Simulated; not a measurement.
A generator proposed this cell of Tb2N.

```xyz
6
Lattice="3.5279 0.0000 0.0000 0.0000 3.5279 0.0000 0.0000 0.0000 10.1738" Properties=species:S:1:pos:R:3 pbc="T T T"
Tb    0.0000    1.7640    1.2717
Tb    0.0000    1.7640    6.3586
Tb    1.7640    0.0000    3.8152
Tb    1.7640    0.0000    8.9020
N     0.0000    0.0000    0.0000
N     1.7640    1.7640    5.0869
```

Method: DFT PBE, scalar-relativistic, plane waves, PAW, and for the lanthanide a 4f-in-core norm-conserving potential. Cutoff 690 eV; k points 6×6×2 on the computed 6-atom cell (Γ-centred); Gaussian smearing, width 0.10 eV; no spin polarisation.

Formation energies are uncorrected and refer to the elements' standard structures at the same level (N₂ as a molecule).

Question: Estimate its pressure, forces and energy as it stands.

Answer: The pressure is 13.0 GPa (the mean over three directions, positive in compression), the largest force is 0.31 eV/Å, and the energy is −0.69 eV/atom against the elements. The shortest distance is 2.17 Å.

Question: How much does it gain on relaxing, and where does it end?

Answer: Relaxing gains about 0.18 eV/atom (the start's value is from the coarse mesh, so the gain is rough) in 12 ionic steps and ends at −0.87 eV/atom on the finer mesh. The symmetry stays P4_2/nmc (No. 137). The volume per atom grows by 21.5 %, from 21.1 to 25.6 Å³. The shortest distance goes from 2.17 Å (Tb–N) to 2.24 Å (Tb–N). Conventional cell: a = 3.671 Å, c = 11.418 Å. Tb is surrounded by 2 N at 2.24 Å, 8 Tb at 3.65–3.67 Å and 4 Tb at 4.08 Å; around N lie 4 Tb at 2.24 Å.

The last run used a 10×10×4 mesh (in the run's order of axes) for its 6-atom cell and Gaussian smearing of 0.10 eV. The relaxation can't lower the symmetry of the start. A structure relaxed within its symmetry needn't be a true minimum. Another cell of Tb2N relaxed alike, in P-3m1, lies 124 meV/atom lower, so this cell isn't the stable form at this level.

The lanthanide is trivalent by construction, without f bands, f moments or other valences. The reference runs of the other elements, and any phases without the lanthanide, used 420 eV, which shifts energies against them by under 10 meV/atom. The lanthanide's reference is the lowest of its hcp, dhcp and fcc cells.

Wall-clock times, where recorded: PBE single point (6 atoms), 23 s; PBE cell relaxation (3 runs, 3 to 6 atoms), 2.4 to 6.6 min each. They ran on one thread of Intel Xeon at 2.5 GHz (Skylake/Cascade Lake). Launch command: `dft run input.yaml --threads 1 --pin off --max-ram 2560MiB --backend cpu --events-out ev --progress --plain --runs-dir out`. Each time covers all that its run computed. The hosts were shared, and the program was a development build.
